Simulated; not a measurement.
Two free-standing sheets computed with a PAW code: BAs (honeycomb monolayer, relaxed with r2SCAN, a = 3.366 Å); Y2CF2 (MXene monolayer, relaxed with r2SCAN, a = 3.565 Å). These are one-electron levels of isolated sheets against the vacuum level; interface dipoles and quasiparticle corrections are left out. Simulated, non-magnetic, generated structures, which need not be known phases.

| level | BAs valence top (eV) | BAs conduction bottom (eV) | Y2CF2 valence top (eV) | Y2CF2 conduction bottom (eV) |
| --- | --- | --- | --- | --- |
| PBE | -4.88 | -4.14 | -4.15 | -3.01 |
| r2SCAN | -5.09 | -4.12 | -4.18 | -2.76 |
| HSE06 | -5.19 | -4.03 | -4.49 | -2.57 |
| PBE0 | -5.49 | -3.75 | -4.84 | -2.22 |

Q: Work out the band offsets of the pair with HSE06.

A: Valence offset: -4.49 − (-5.19) = 0.70 eV, with Y2CF2 on top. Conduction offset: |-4.03 − (-2.57)| = 1.46 eV, with BAs lower.

Q: Which type of alignment is that, and where do carriers collect?

A: Type II: holes collect in Y2CF2 and electrons in BAs, across an interlayer gap of -4.03 − (-4.49) = 0.46 eV. All levels in the table give this type.

Q: What is the lattice mismatch?

A: (3.565 − 3.366)/3.366 = +5.9 %, so a stack forms a moiré pattern or strains both layers.

Q: Do the edges of Y2CF2 straddle the water redox levels at pH 0, −4.44 and −5.67 eV?

A: The conduction bottom, -2.57 eV, lies 1.87 eV above H⁺/H₂, and the valence top, -4.49 eV, 1.18 eV above O₂/H₂O: no.

Spin-orbit coupling is left out.

The meshes of the hybrids are coarse, so their gaps aren't converged to the digits shown.

For some runs the program warns that the potential is rough where the density is thin, which bears on empty states near the vacuum.

Time and hardware: 12 timed runs behind this (inputs of 2 to 5 atoms) needed 4 s to 2 min of wall time each (median 19 s), on 2 to 4 threads of AMD EPYC 7R13 (Zen 3) or Arm Neoverse V2, plus one NVIDIA H100 GPU for 4 of the runs. Of these: PBE band structure (2 runs), 4 to 5.3 s each on 2 to 4 threads; HSE06 single point (2 runs), 31 s to 2 min each on 2 to 4 threads, plus one NVIDIA H100 GPU for one of the runs. This isn't a like-for-like benchmark. The hosts were shared, and the program was a development build.
